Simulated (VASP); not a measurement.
Set up this calculation in VASP 6.6.1, as the native input.

| Item | Value |
| --- | --- |
| Task | relaxation of the atoms |
| Functional | PBEsol |
| Potentials or basis | VASP PAW PBE potentials, release 64 (C, Si, H) |
| Cutoff | 450 eV |
| k mesh | 8 × 8 × 1 |
| Occupations | gaussian, width 0.05 eV |
| Spin | no spin polarisation |
| Further INCAR settings | ALGO = Normal; EDIFF = 1e-07; IBRION = 2; EDIFFG = -0.01; NSW = 40 |

The structure of Si2HC2 lies in POSCAR:

```
Si2HC2
1.0
    3.0800000000      0.0000000000      0.0000000000
   -1.5400000000      2.6673582437      0.0000000000
    0.0000000000      0.0000000000     23.7900000000
C Si H
4 4 2
Direct
    0.0000000000      0.0000000000      0.3194619588
    0.3333333333      0.6666666667      0.4253888188
    0.6666666667      0.3333333333      0.5313156789
    0.3333333333      0.6666666667      0.6372425389
    0.3333333333      0.6666666667      0.3459436738
    0.6666666667      0.3333333333      0.4518705338
    0.3333333333      0.6666666667      0.5577973939
    0.0000000000      0.0000000000      0.6637242539
    0.0000000000      0.0000000000      0.7267759563
    0.0000000000      0.0000000000      0.2732240437
```

The input as run:

INCAR

```
ALGO = Normal
EDIFF = 1E-7
EDIFFG = -0.01
ENCUT = 450
GGA = PS
IBRION = 2
ISIF = 2
ISMEAR = 0
LASPH = T
LCHARG = F
LREAL = F
LWAVE = F
NELM = 100
NSW = 40
PREC = Accurate
SIGMA = 0.05
```

KPOINTS

```
k-points
0
Gamma
  8 8 1
```

Potentials or basis: VASP PAW PBE potentials, release 64 (C, Si, H).

Command:

```bash
$ cat potpaw_PBE.64/C/POTCAR potpaw_PBE.64/Si/POTCAR potpaw_PBE.64/H/POTCAR > POTCAR
$ mpirun -np 1 vasp_std > vasp.out
```

Results of the run:

```yaml
Energy_gained_by_relaxing: 1.6 meV/atom
Ionic_steps: 18
Largest_force_after_relaxing: 0.007 eV/Å
Band_gap_on_the_k_mesh: 2.41 eV, indirect (least direct gap 3.65 eV)
```

Caveat: the PAW data sets were made with another functional, which shifts forces and pressure a little.

Run time: 5.6 min on 1 thread of Intel(R) Xeon(R) Platinum 8488C (Sapphire Rapids) (shared host), peak memory 0.31 GiB.
